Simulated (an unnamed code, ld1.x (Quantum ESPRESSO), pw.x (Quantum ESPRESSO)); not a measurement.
## From atom to crystal: TM potential for Bi (Z = 83)

ld1.x (Quantum ESPRESSO) 7.5 input, shortened:

```
&input
   title='Bi', zed=83., rel=1, dft='PBE', iswitch=3,
   config='[Xe] 4f14 5d10 6s1.75 6p3.25'
 /
 &inputp
   pseudotype=2, tm=.true., lloc=-1, rcloc=1.65,
   nlcc=.true., new_core_ps=.true.
 /
3
6S  1  0   1.75   0.00  1.80  1.80  0.0
6P  2  1   3.25   0.00  1.80  1.80  0.0
5D  3  2  10.00   0.00  1.20  1.20  0.0
 &test
   configts(1)='5d10 6s1.75 6p3.25'
 /
```

Atomic tests: cutoffs needed: 90 Ry and 120 Ry (the cutoffs (Ry, on a coarse ladder) from which the occupation-weighted sum of valence levels, in a spherical-Bessel basis at the reference potential, stays within 10 and 1 mRy of its value at 400 Ry); ghost test: ghost states, extra bound levels that the all-electron valence spectrum of the same l lacks: s at -84.5 eV, p at -6.1 eV; a true bound ghost makes a file unfit for plane-wave use (spherical-Bessel basis up to 400 Ry, 20 bohr box); configuration tests: 5 of 7 tests not solved or not reliable.

Crystal test: bcc Bi in pw.x 7.5, no spin, 12³ k-points, Fermi–Dirac smearing 0.01 Ry, cutoffs 145/580 Ry. The reference is all-electron LAPW (unnamed code) with the same functional, mesh and smearing; V0 and B0 come from Birch–Murnaghan fits to the pressures at five volumes. Errors are pseudo minus all-electron; Δ is the rms difference of the E(V) curves that follow from these fits, minima aligned, over ±6 % about the mean V0. Mesh and smearing are coarse, so the numbers serve the comparison and aren't converged zero-temperature values; the lattice is a test structure that the element need not adopt.

All-electron: a0 = 3.981 Å (V0 = 31.56 Å³/atom), B0 = 51.3 GPa.

Question: How far does the potential miss the all-electron equation of state?

Answer: mean pressure error (GPa): -4.49. The pressure does not cross zero within the volumes sampled, so no fit is given. This is a poor potential for the solid. Note: ghost states, extra bound levels that the all-electron valence spectrum of the same l lacks: s at -84.5 eV, p at -6.1 eV. A true bound ghost makes a file unfit for plane-wave use. Atomic configuration tests: 5 of 7 tests not solved or not reliable.

```json
{"V (Å³/atom)": "30.091", "P all-electron (GPa)": "2.73", "P pseudo (GPa)": "-3.90"}
{"V (Å³/atom)": "30.883", "P all-electron (GPa)": "1.16", "P pseudo (GPa)": "-4.26"}
{"V (Å³/atom)": "31.675", "P all-electron (GPa)": "-0.19", "P pseudo (GPa)": "-4.56"}
{"V (Å³/atom)": "32.467", "P all-electron (GPa)": "-1.36", "P pseudo (GPa)": "-4.79"}
{"V (Å³/atom)": "33.259", "P all-electron (GPa)": "-2.38", "P pseudo (GPa)": "-4.97"}
```

Question: At the middle volume, how do free energy and pressure move when the wave cutoff is lowered (ecutrho kept at four times it)?

Answer:

| cutoff (Ry) | shift of F (meV/atom) | shift of P (GPa) |
| --- | --- | --- |
| 65 | +575.8 | -3.52 |
| 87 | +141.3 | -3.76 |
| 116 | +2.7 | -0.17 |

The run at the middle volume (72 k-points, 11 iterations) took about 2.1 min on one core of a shared host (Neoverse-V1, 32 threads, 247 GiB, load 22).
